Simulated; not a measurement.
## What DFT gives for CdBiBrO₂

```yaml
crystal:
  lattice:
    - [7.69337, 0.00000, 0.00000]
    - [0.00000, 4.19730, 0.00000]
    - [-1.22791, 0.00000, 6.01974]
  atoms:
    - { symbol: O, position: [0.86400, 0.25000, 0.51300] }
    - { symbol: O, position: [0.13600, 0.75000, 0.48700] }
    - { symbol: O, position: [0.40000, 0.25000, 0.55500] }
    - { symbol: O, position: [0.60000, 0.75000, 0.44500] }
    - { symbol: Br, position: [0.81820, 0.75000, 0.03600] }
    - { symbol: Br, position: [0.18180, 0.25000, 0.96400] }
    - { symbol: Cd, position: [0.90920, 0.75000, 0.66370] }
    - { symbol: Cd, position: [0.09080, 0.25000, 0.33630] }
    - { symbol: Bi, position: [0.59540, 0.25000, 0.31010] }
    - { symbol: Bi, position: [0.40460, 0.75000, 0.68990] }
```

Method: PBE, no spin polarisation; PAW, plane waves to 420 eV, 4×6×4 Γ-centred mesh, fermi-dirac occupations (width 0.1 eV), atoms fixed.

- Forces: The largest is on O3 (and as large on other atoms): 0.97 eV/Å, components (0.75, 0.00, -0.61). It makes 106° with the line to a nearest neighbour, Bi10 at 2.25 Å.
- Contacts: O–Bi at 2.19 Å: least valence density 0.63 e/Å³ and ELF 0.29 there. O–Cd at 2.23 Å: least valence density 0.45 e/Å³ and ELF 0.14 there. Br–Cd at 2.52 Å: least valence density 0.44 e/Å³ and ELF 0.21 there. These are pseudo-fields; inside the PAW spheres they differ from the all-electron ones.
- Band edges: Within 0.7 eV of the edges, the states project mainly on O p (62 %) and Br p (24 %) below the gap and on Bi p (53 %) and O p (15 %) above it.
- Electronic structure: The gap is 2.84 eV, indirect (the least direct gap found is 2.89 eV). A semilocal functional usually gives too small a gap.

Origin: a known structure type with other elements, at an estimated volume, so it need not be a known compound. Caveats: no spin-orbit coupling, which can shift this gap by tenths of an eV.

The run behind this (10 atoms in its input) needed 2.5 min of wall time on one thread (processor not recorded). The program was a development build.
